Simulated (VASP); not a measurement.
# BN: molecular dynamics at constant pressure, by LANGEVIN_GAMMA_L and PMASS

BN, F-43m (no. 216), 216 atoms in the cell. PBE, molecular dynamics; PAW potentials N, B (PBE set).

| LANGEVIN_GAMMA_L | PMASS | Mean volume (Å³/atom) | Mean temperature of atoms and cell together (K) | Standard error of the mean temperature (K) | Relative fluctuation of the kinetic energy | Canonical value of that fluctuation |
|---|---|---|---|---|---|---|
| 5 | 5 | 6.015 | 504 | 1.5 | 0.053 | 0.056 |
| 5 | 100 | 6.015 | 504 | 1.5 | 0.053 | 0.056 |
| 5 | 1000 | 6.015 | 504 | 1.4 | 0.053 | 0.056 |
| 5 | 10000 | 6.016 | 504 | 2.0 | 0.054 | 0.056 |
| 1 | 500 | 6.015 | 504 | 1.5 | 0.053 | 0.056 |
| 50 | 500 | 6.016 | 504 | 1.5 | 0.054 | 0.056 |

Limits: the forces come from a machine-learned force field (ML_FF) trained on 24 atoms, 3x3x2 mesh in a run that isn't shown, not from a calculation at each step.

## Input of the first row

INCAR:
```
  ML_LMLFF = True
  ML_MODE = run
  IBRION = 0
  ISYM = 0
  ML_OUTBLOCK = 10
  TEBEG = 500
  TEEND = 500
  MDALGO = 3
  ISIF = 3
  LANGEVIN_GAMMA = 5 5
  LANGEVIN_GAMMA_L = 5
  PMASS = 5
  NSW = 20000
  POTIM = 1.0
  RANDOM_SEED = 991615 0 0
```

KPOINTS:
```
k-points
0
Gamma
  1 1 1
```

POSCAR:
```
BN
1.0
   10.8780060000      0.0000000000      0.0000000000
    0.0000000000     10.8780060000      0.0000000000
    0.0000000000      0.0000000000     10.8780060000
N B
108 108
Direct
    0.0833333333      0.0833333333      0.2500000000
    0.0833333333      0.0833333333      0.5833333333
    0.0833333333      0.0833333333      0.9166666667
    0.0833333333      0.4166666667      0.2500000000
    0.0833333333      0.4166666667      0.5833333333
    0.0833333333      0.4166666667      0.9166666667
    0.0833333333      0.7500000000      0.2500000000
    0.0833333333      0.7500000000      0.5833333333
    0.0833333333      0.7500000000      0.9166666667
    0.4166666667      0.0833333333      0.2500000000
    0.4166666667      0.0833333333      0.5833333333
    0.4166666667      0.0833333333      0.9166666667
    0.4166666667      0.4166666667      0.2500000000
    0.4166666667      0.4166666667      0.5833333333
    0.4166666667      0.4166666667      0.9166666667
    0.4166666667      0.7500000000      0.2500000000
    0.4166666667      0.7500000000      0.5833333333
    0.4166666667      0.7500000000      0.9166666667
    0.7500000000      0.0833333333      0.2500000000
    0.7500000000      0.0833333333      0.5833333333
    0.7500000000      0.0833333333      0.9166666667
    0.7500000000      0.4166666667      0.2500000000
    0.7500000000      0.4166666667      0.5833333333
    0.7500000000      0.4166666667      0.9166666667
    0.7500000000      0.7500000000      0.2500000000
    0.7500000000      0.7500000000      0.5833333333
    0.7500000000      0.7500000000      0.9166666667
    0.0833333333      0.2500000000      0.0833333333
    0.0833333333      0.2500000000      0.4166666667
    0.0833333333      0.2500000000      0.7500000000
    0.0833333333      0.5833333333      0.0833333333
    0.0833333333      0.5833333333      0.4166666667
    0.0833333333      0.5833333333      0.7500000000
    0.0833333333      0.9166666667      0.0833333333
    0.0833333333      0.9166666667      0.4166666667
    0.0833333333      0.9166666667      0.7500000000
    0.4166666667      0.2500000000      0.0833333333
    0.4166666667      0.2500000000      0.4166666667
    0.4166666667      0.2500000000      0.7500000000
    0.4166666667      0.5833333333      0.0833333333
    0.4166666667      0.5833333333      0.4166666667
    0.4166666667      0.5833333333      0.7500000000
    0.4166666667      0.9166666667      0.0833333333
    0.4166666667      0.9166666667      0.4166666667
    0.4166666667      0.9166666667      0.7500000000
    0.7500000000      0.2500000000      0.0833333333
    0.7500000000      0.2500000000      0.4166666667
    0.7500000000      0.2500000000      0.7500000000
    0.7500000000      0.5833333333      0.0833333333
    0.7500000000      0.5833333333      0.4166666667
    0.7500000000      0.5833333333      0.7500000000
    0.7500000000      0.9166666667      0.0833333333
    0.7500000000      0.9166666667      0.4166666667
    0.7500000000      0.9166666667      0.7500000000
    0.2500000000      0.0833333333      0.0833333333
    0.2500000000      0.0833333333      0.4166666667
    0.2500000000      0.0833333333      0.7500000000
    0.2500000000      0.4166666667      0.0833333333
    0.2500000000      0.4166666667      0.4166666667
    0.2500000000      0.4166666667      0.7500000000
    0.2500000000      0.7500000000      0.0833333333
    0.2500000000      0.7500000000      0.4166666667
    0.2500000000      0.7500000000      0.7500000000
    0.5833333333      0.0833333333      0.0833333333
    0.5833333333      0.0833333333      0.4166666667
    0.5833333333      0.0833333333      0.7500000000
    0.5833333333      0.4166666667      0.0833333333
    0.5833333333      0.4166666667      0.4166666667
    0.5833333333      0.4166666667      0.7500000000
[... 95 lines left out ...]
    0.1666666667      0.0000000000      0.8333333333
    0.1666666667      0.3333333333      0.1666666667
    0.1666666667      0.3333333333      0.5000000000
    0.1666666667      0.3333333333      0.8333333333
    0.1666666667      0.6666666667      0.1666666667
    0.1666666667      0.6666666667      0.5000000000
    0.1666666667      0.6666666667      0.8333333333
    0.5000000000      0.0000000000      0.1666666667
    0.5000000000      0.0000000000      0.5000000000
    0.5000000000      0.0000000000      0.8333333333
    0.5000000000      0.3333333333      0.1666666667
    0.5000000000      0.3333333333      0.5000000000
    0.5000000000      0.3333333333      0.8333333333
    0.5000000000      0.6666666667      0.1666666667
    0.5000000000      0.6666666667      0.5000000000
    0.5000000000      0.6666666667      0.8333333333
    0.8333333333      0.0000000000      0.1666666667
    0.8333333333      0.0000000000      0.5000000000
    0.8333333333      0.0000000000      0.8333333333
    0.8333333333      0.3333333333      0.1666666667
    0.8333333333      0.3333333333      0.5000000000
    0.8333333333      0.3333333333      0.8333333333
    0.8333333333      0.6666666667      0.1666666667
    0.8333333333      0.6666666667      0.5000000000
    0.8333333333      0.6666666667      0.8333333333
    0.1666666667      0.1666666667      0.0000000000
    0.1666666667      0.1666666667      0.3333333333
    0.1666666667      0.1666666667      0.6666666667
    0.1666666667      0.5000000000      0.0000000000
    0.1666666667      0.5000000000      0.3333333333
    0.1666666667      0.5000000000      0.6666666667
    0.1666666667      0.8333333333      0.0000000000
    0.1666666667      0.8333333333      0.3333333333
    0.1666666667      0.8333333333      0.6666666667
    0.5000000000      0.1666666667      0.0000000000
    0.5000000000      0.1666666667      0.3333333333
    0.5000000000      0.1666666667      0.6666666667
    0.5000000000      0.5000000000      0.0000000000
    0.5000000000      0.5000000000      0.3333333333
    0.5000000000      0.5000000000      0.6666666667
    0.5000000000      0.8333333333      0.0000000000
    0.5000000000      0.8333333333      0.3333333333
    0.5000000000      0.8333333333      0.6666666667
    0.8333333333      0.1666666667      0.0000000000
    0.8333333333      0.1666666667      0.3333333333
    0.8333333333      0.1666666667      0.6666666667
    0.8333333333      0.5000000000      0.0000000000
    0.8333333333      0.5000000000      0.3333333333
    0.8333333333      0.5000000000      0.6666666667
    0.8333333333      0.8333333333      0.0000000000
    0.8333333333      0.8333333333      0.3333333333
    0.8333333333      0.8333333333      0.6666666667
```

Commands:
```
cat potpaw_PBE.64/N/POTCAR potpaw_PBE.64/B/POTCAR > POTCAR
cp ../ML_FF ML_FF
mpirun -np 8 vasp_std > vasp.out
```

Changes of the last row against the first:
```
- LANGEVIN_GAMMA_L = 5
- PMASS = 5
+ LANGEVIN_GAMMA_L = 50
+ PMASS = 500
```

VASP 6.6.1 took 154 s on 8 cores (Intel Xeon 6975P-C (Granite Rapids)), a shared host.
